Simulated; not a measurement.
A plane-wave DFT run (scalar-relativistic PAW potentials unless the input names others): input and command.

```yaml
crystal:
  lattice:
    - [0.0, 3.3935736301, 3.3935736301]
    - [3.3935736301, 0.0, 3.3935736301]
    - [3.3935736301, 3.3935736301, 0.0]
  atoms:
    - { symbol: Ga, position: [0.5, 0.5, 0.5] }
    - { symbol: Ga, position: [0.25, 0.25, 0.25] }
    - { symbol: Ga, position: [0.75, 0.75, 0.75] }
    - { symbol: S, position: [0.0, 0.0, 0.0] }
basis:
  ecutwfc: "520 ev"
kpoints:
  mp_grid: { grid: [12, 12, 12] }
hamiltonian:
  xc: pbe
scf:
  occupations: { method: gaussian, width: 0.1 }
  max_iter: 75
output:
  forces: true
  eigenvalues: true
  stress: true
```

```bash
dft run input.yaml --threads 1 --pin off --max-ram 2560MiB --backend cpu --events-out ev --progress --plain --runs-dir out
```

**Question.** What will the program do with this input?

**Answer.** The program refuses it, because of a cutoff in the wrong unit (basis.ecutwfc: 420 → "520 ev"). With the sound run's settings it is accepted.

Abridged log:
```
Error: YAML parse error: error: line 12 column 12: unknown unit factor `ev` — a unit is read by its exact case: `eV` is a unit here, `ev` is not
  --> <input>:12:12
   |
10 |     - { symbol: S, position: [0.0, 0.0, 0.0] }
11 | basis:
12 |   ecutwfc: "520 ev"
   |            ^ unknown unit factor `ev` — a unit is read by its exact case: `eV` is a unit here, `ev` is not
13 | kpoints:
14 |   mp_grid: { grid: [12, 12, 12] }
   |
```